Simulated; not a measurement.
input.yaml

```yaml
crystal:
  lattice:
    - [2.5647005513, 0.0, 0.0]
    - [0.0, 2.5647005513, 0.0]
    - [0.0, 0.0, 2.5647005513]
  atoms:
    - { symbol: Re, position: [0.0, 0.0, 0.0] }
hamiltonian:
  xc: r2scan
  pseudopotentials:
    kind: paw_fr
    paw:
      Re: "pseudopotentials/Re.paw"
basis:
  ecutwfc: 500
  fft_grid_basis: typed
kpoints:
  mp_grid: { grid: [12, 12, 12], shift: [0, 0, 0] }
magnetization:
  noncollinear: true
  spin_orbit: true
scf:
  occupations: { method: fermi_dirac, width: 0.1 }
```

Output

```
Engine: dft, x86_64-unknown-linux-gnu
Pseudopotentials: kind: paw_fr
Pseudopotential: Re, paw_fr, valence charge 15, recommended cutoff 500 eV (meta_gga) 
Functional definition: r2SCAN
  parameter k0 = 0.174
  parameter k1 = 0.065
  parameter a1 = 4.9479
  exchange = r2scan_x(k0 = k0, k1 = k1, a1 = a1)
  correlation = r2scan_c
non-collinear run that drives no moment, with spin-orbit: no starting moment large enough to seed its density (crystal.atoms[].spin), no starting occupations that ask for one, no magnetisation constraint and no magnetic field, so the semilocal B_xc is pinned to zero
Crystal: 1 atoms, lattice volume = 16.870 Å³
Basis set: ecut = 500 eV, 437 PW (Γ), exchange–correlation on 80×80×80 points (64 copies of the dense FFT grid, shifted against one another)
Bands: 24, of which v1, the nominal top of the filled ones, is band 15 counted from 1 (14 counted from 0)
Symmetry: 48 space group operations + 48 with time reversal
Magnetic group: BNS 221.93 (UNI 1595), of the structure as read, at distance tolerance 2.6e-5 Å
k-points: 84 of 1728
Projection manifold: j_resolved (fully-relativistic pseudo-atomic orbitals)
Non-local potential: Re, projectors of the file, l = 0: 3, l = 1: 4, l = 2: 4, l = 3: 2
PAW form: soft (Blöchl's): semilocal exchange-correlation on the pseudo side does not see the compensation charge
PAW frozen core: Re, regenerated for the run's functional (the file was generated under x = pbe(κ = 0.804, μ = 0.2195149727645171), c = pbe(β = 0.06672455060314922))
PAW one-centre angular grid: Re, 590 points (default); XC on 160 Gauss nodes
Initial density: superposition of atomic densities (chi_scale 0.1, normalization cell)
Initial wavefunctions: pseudopotential atomic-orbital guess
Functional: x = r2scan, c = r2scan; τ floored in thin density (d = 2e-4 eV/Å³)
iter 1 solved again at ethr=1.32e-3 eV; its pass at ethr=3.10e-3 eV (dr2=1.98e-1 eV) is discarded
SCF iter   1: F=—  HF=-10854.878493 eV  |F-HF|=—  |Δ(HF+E_count)|=         —  Δρ=4.93e-2  dr2=1.99e-1  dr2_τ=7.48e-3  dr2_m=0.00e0 (ungated)  ethr=1.32e-3  |M|=0.00e0 ∫|m|=0.00e0 μB  |m|>n=0.0e0 m-floor=0.0e0 τ_xc=0.0e0  β_m=0.30  ⟨swp⟩=1.1  Hψ=6482  notcnv=0
SCF iter   2: F=—  HF=-10854.911816 eV  |F-HF|=—  |Δ(HF+E_count)|=   3.33e-2  Δρ=3.76e-2  dr2=1.10e-1  dr2_τ=1.08e-3  dr2_m=0.00e0 (ungated)  ethr=1.32e-3  |M|=0.00e0 ∫|m|=0.00e0 μB  |m|>n=0.0e0 m-floor=0.0e0 τ_xc=0.0e0  β_m=0.65  ⟨swp⟩=2.0  Hψ=1333  notcnv=0
SCF iter   3: F=—  HF=-10854.930922 eV  |F-HF|=—  |Δ(HF+E_count)|=   1.91e-2  Δρ=4.07e-3  dr2=2.22e-3  dr2_τ=1.34e-4  dr2_m=0.00e0 (ungated)  ethr=7.37e-4  |M|=0.00e0 ∫|m|=0.00e0 μB  |m|>n=0.0e0 m-floor=0.0e0 τ_xc=0.0e0  β_m=0.64  ⟨swp⟩=2.8  Hψ=1861  notcnv=0
SCF iter   4: F=—  HF=-10854.930859 eV  |F-HF|=—  |Δ(HF+E_count)|=   6.26e-5  Δρ=1.10e-3  dr2=4.56e-5  dr2_τ=4.96e-6  dr2_m=0.00e0 (ungated)  ethr=1.48e-5  |M|=0.00e0 ∫|m|=0.00e0 μB  |m|>n=0.0e0 m-floor=0.0e0 τ_xc=0.0e0  β_m=0.80  ⟨swp⟩=2.5  Hψ=1739  notcnv=0
SCF iter   5: F=—  HF=-10854.930924 eV  |F-HF|=—  |Δ(HF+E_count)|=   6.45e-5  Δρ=2.06e-4  dr2=5.01e-6  dr2_τ=1.73e-7  dr2_m=0.00e0 (ungated)  ethr=3.04e-7  |M|=0.00e0 ∫|m|=0.00e0 μB  |m|>n=0.0e0 m-floor=0.0e0 τ_xc=0.0e0  β_m=0.90  ⟨swp⟩=2.3  Hψ=1433  notcnv=0
SCF iter   6: F=-10854.930927 eV  HF=-10854.930927 eV  |F-HF|=6.40e-8  |Δ(HF+E_count)|=   3.50e-6  Δρ=2.38e-5  dr2=6.76e-8  dr2_τ=1.85e-9  dr2_m=0.00e0 (ungated)  ethr=6.67e-10  |M|=0.00e0 ∫|m|=0.00e0 μB  |m|>n=0.0e0 m-floor=0.0e0 τ_xc=0.0e0  ⟨swp⟩=2.0  Hψ=2983  notcnv=0
SCF 1 converged in 6 iterations: F = -10854.930927 eV  dr2 = 6.76e-8
SCF converged after 6 iterations
Magnetization: |M| = 0.0000 μB,  M = (+0.0000, +0.0000, +0.0000) μB
Absolute magnetization: 0.0000 μB (∫|m|)
  site 0: m = (+0.0000, +0.0000, +0.0000) μB, |m| = 0.0000 μB  (R = 1.06 Å)
Free energy (F): -10854.930927 eV
Harris-Foulkes:  -10854.930927 eV  (|F-HF|=6.40e-8)
Internal energy: -10854.899787 eV  (E = F + TS)
E sigma→0 (E₀):  -10854.915357 eV
Entropy (-TS):   -0.031140 eV (-31.140 meV/atom)
Fermi energy:    20.814015 eV
--- Per-component energies (eV) ---
  E_band       = -140.827743
  E_kinetic    = 540.465922
  E_local      = -940.277679  (includes V_loc(G=0)·N_el)
  E_nonlocal   = 46.197051
  E_hartree    = 337.301750
  E_xc         = -384.561352
  E_vxc        = -338.445578  (∫ρ·V_xc dr)
  E_paw        = -8661.393023  (= ΣΔE_a)
  E_vpaw       = -141.153460  (= ΣTr[D̂ρ^β])
  E_aug_tail   = -0.000033  (compensation charges beyond the density's cutoff)
  E_vtau       = 17.789696  (kinetic-family band-sum trace: ∫τ·v_τ [+ j·A + Jᵃ·Aᵃ] dr)
  E_ewald      = -1792.142460
  E_core_change = -0.489963  (= ΣΔE_core)
  E_smearing   = -0.031140  (= −TS)
  E_closure    = 0.000000  (closes the sum)
  Σ components = -10854.930927   (vs F -10854.930927, Δ=0.00e0)
```

Command:

```sh
dft run input.yaml --threads 1 --pin off --max-ram 3584MiB --backend cpu --events-out ev --progress --plain --runs-dir out
```

On 1 thread of Intel(R) Xeon(R) Platinum 8259CL CPU @ 2.50GHz (Skylake/Cascade Lake) (shared host) this took about 12 s of wall time and 12 s of CPU time.
